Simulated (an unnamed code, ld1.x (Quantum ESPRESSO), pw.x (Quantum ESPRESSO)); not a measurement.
From atom to crystal: PAW potential for osmium

```
Element                 : Os (Z = 76)
Generator               : ld1.x (Quantum ESPRESSO) 7.5
Type                    : PAW
Functional              : PBE
Relativity              : scalar-relativistic
Frozen core             : [Xe] 4f14
Valence charge          : 8
Reference configuration : 5d6 6s2 6p0
Partial waves           : 6s (bound): rcut 2.20, rcutus 2.65 bohr; 6s channel at 2.5 Ry: rcut 2.20, rcutus 2.65 bohr; 6p (bound, empty): rcut 2.70, rcutus 3.55 bohr; 6p channel at 0.8 Ry: rcut 2.70, rcutus 3.55 bohr; 5d (bound): rcut 2.00, rcutus 2.50 bohr; 5d channel at 0.1 Ry: rcut 2.00, rcutus 2.50 bohr
Local potential         : all-electron potential smoothed inside 3.00 bohr (lloc = -1)
Core correction         : Bessel-smoothed model core inside 2.35 bohr
Augmentation charge     : BESSEL, radius 2.00 bohr
```

Atomic tests: cutoffs needed: 18 Ry and 30 Ry (the cutoffs (Ry, on a coarse ladder) from which the occupation-weighted sum of valence levels, in a spherical-Bessel basis at the reference potential, stays within 10 and 1 mRy of its value at 400 Ry); ghost test: no extra level below or beside the all-electron valence levels (s, p, d, f tested) (spherical-Bessel basis up to 400 Ry, 20 bohr box); largest excitation error: -136 meV (all-electron minus pseudo) for 5d5 6s0 6p0, out of 7 test configurations.

Crystal test: bcc Os in pw.x 7.5, no spin, 15³ k-points, Fermi–Dirac smearing 0.01 Ry, cutoffs 40/320 Ry. The reference is all-electron LAPW (unnamed code) with the same functional, mesh and smearing; V0 and B0 come from Birch–Murnaghan fits to the pressures at five volumes. Errors are pseudo minus all-electron; Δ is the rms difference of the E(V) curves that follow from these fits, minima aligned, over ±6 % about the mean V0. Mesh and smearing are coarse, so the numbers serve the comparison and aren't converged zero-temperature values; the lattice is a test structure that the element need not adopt.

| V (Å³/atom) | P all-electron (GPa) | P pseudo (GPa) |
| --- | --- | --- |
| 14.054 | 20.14 | 35.10 |
| 14.424 | 9.33 | 22.33 |
| 14.794 | -0.02 | 11.29 |
| 15.164 | -8.10 | 1.74 |
| 15.534 | -15.08 | -6.48 |

All-electron: a0 = 3.093 Å (V0 = 14.79 Å³/atom), B0 = 347.4 GPa.

Pseudopotential: mean pressure error (GPa): +11.54; a0 (Å): 3.124; a0 error (%): +0.99; B0 error (%): +2.0; Δ (meV/atom): 34.7. The largest radius (3.55 bohr) exceeds half the bond length (2.53 bohr), so the spheres overlap, which is one possible source of error among others. This is a poor potential for the solid.

At the middle volume, how do free energy and pressure move when the wave cutoff is lowered (ecutrho held at 320 Ry)?

| cutoff (Ry) | shift of F (meV/atom) | shift of P (GPa) |
| --- | --- | --- |
| 18 | +57.0 | -0.13 |
| 24 | +18.4 | -0.97 |
| 32 | +2.8 | +0.11 |

The run at the middle volume (120 k-points, 7 iterations) took about 10 s on one core of a shared host (Neoverse-V2, 192 threads, 1485 GiB, load 138).
